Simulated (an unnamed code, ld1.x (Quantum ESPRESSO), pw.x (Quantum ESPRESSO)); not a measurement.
# From atom to crystal: TM potential for Nb

niobium, norm-conserving Troullier–Martins (Kleinman–Bylander form), made with ld1.x (Quantum ESPRESSO) 7.5 (PBE, scalar-relativistic). Core [Kr], reference 4d4.5 5s0.5 5p0. Waves: 5p (bound, empty): rc 3.80 bohr; 4d (bound): rc 2.20 bohr; 5s (bound): rc 3.40 bohr. Local part: the s channel. Core correction: Bessel-smoothed model core, default radius (core density twice the valence density).

Atomic tests: cutoffs needed: 35 Ry and 40 Ry (the cutoffs (Ry, on a coarse ladder) from which the occupation-weighted sum of valence levels, in a spherical-Bessel basis at the reference potential, stays within 10 and 1 mRy of its value at 400 Ry); ghost test: no extra level below or beside the all-electron valence levels (p, d, s, f tested) (spherical-Bessel basis up to 400 Ry, 20 bohr box); largest excitation error: -213 meV (all-electron minus pseudo) for 4d3 5s0 5p0, out of 7 test configurations.

Crystal test: bcc Nb in pw.x 7.5, no spin, 14³ k-points, Fermi–Dirac smearing 0.01 Ry, cutoffs 50/200 Ry. The reference is all-electron LAPW (unnamed code) with the same functional, mesh and smearing; V0 and B0 come from Birch–Murnaghan fits to the pressures at five volumes. Errors are pseudo minus all-electron; Δ is the rms difference of the E(V) curves that follow from these fits, minima aligned, over ±6 % about the mean V0. Mesh and smearing are coarse, so the numbers serve the comparison and aren't converged zero-temperature values; the lattice is a test structure that the element need not adopt.

All-electron: a0 = 3.314 Å (V0 = 18.20 Å³/atom), B0 = 167.9 GPa.

Problem. How far does the potential miss the all-electron equation of state?

Solution. mean pressure error (GPa): +4.13; a0 (Å): 3.339; a0 error (%): +0.76; B0 error (%): +1.5; Δ (meV/atom): 15.6. The largest radius (3.80 bohr) exceeds half the bond length (2.71 bohr), so the spheres overlap, which is one possible source of error among others. This is a poor potential for the solid.

```tsv
V (Å³/atom)	P all-electron (GPa)	P pseudo (GPa)
17.270	9.63	14.72
17.725	4.62	9.16
18.179	0.16	4.22
18.633	-3.83	-0.18
19.088	-7.38	-4.08
```

Problem. At the middle volume, how do free energy and pressure move when the wave cutoff is lowered (ecutrho kept at four times it)?

Solution.

| cutoff (Ry) | shift of F (meV/atom) | shift of P (GPa) |
| --- | --- | --- |
| 22 | +1284.6 | -42.34 |
| 30 | +95.1 | -5.81 |
| 40 | +1.2 | -0.07 |

The run at the middle volume (104 k-points, 9 iterations) took about 7.2 s on one core of a shared host (Neoverse-V1, 32 threads, 247 GiB, load 20).
